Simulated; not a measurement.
Ta3N5 — ¹⁴N nuclear quadrupole resonance

Cell: a measured structure from the Crystallography Open Database (COD) whose atoms were relaxed with PBE, the cell held.

Space group Cmcm (No. 63); a = 3.8862, b = 10.2118, c = 10.2624 Å.

| site | Wyckoff | site symmetry | x | y | z |
| --- | --- | --- | --- | --- | --- |
| Ta1 | 4c | m2m | 0.5000 | 0.6983 | 0.2500 |
| Ta3 | 8f | m.. | 0.5000 | 0.6337 | 0.5597 |
| N7 | 4c | m2m | 0.5000 | 0.2637 | 0.2500 |
| N9 | 8f | m.. | 0.5000 | 0.5470 | 0.1200 |
| N13 | 8f | m.. | 0.5000 | 0.8095 | 0.0734 |

One atom of each set is listed; the run and its k-mesh use a cell of 16 atoms with edges of 5.46, 5.46, 10.26 Å.

Level of theory: DFT, PBE, plane waves and PAW (field gradients read without the response of the frozen cores, which leaves them typically 4 to 6 % off), with spin–orbit coupling, 420 eV cutoff, Γ-centred 8×8×3 k-points, Fermi–Dirac smearing 0.02 eV.

¹⁴N: I = 1, Q = 20.44 mb (year-2017 value). Static lattice, zero field.

Task: Predict the zero-field ¹⁴N lines of each site.

Result: For I = 1 the lines are ν± = (3/4)|C_Q|(1 ± η/3) and ν₀ = |C_Q|η/2.

```
site  atoms  V_zz (10²¹ V/m²)  C_Q (MHz)     η  line frequencies (MHz)
  N7      2              0.83      0.409  0.22    0.0457, 0.284, 0.329
  N9      4             -2.43      -1.20  0.76      0.459, 0.672, 1.13
 N13      4              0.67      0.331  0.06   0.00973, 0.244, 0.253
```

At this cell the principal stresses reach 5 GPa in size with PBE, which can matter for small gradients.

Cost: the run behind this (16 atoms in its input) needed 7.8 min of wall time on one thread of Intel Xeon Platinum 8259CL (Skylake/Cascade Lake), with a peak memory of 2.2 GiB. Command: `dft run input.yaml --threads 1 --pin off --max-ram 3072MiB --backend cpu --events-out ev --progress --plain --runs-dir out`. The host was shared with other jobs. The program was a development build.
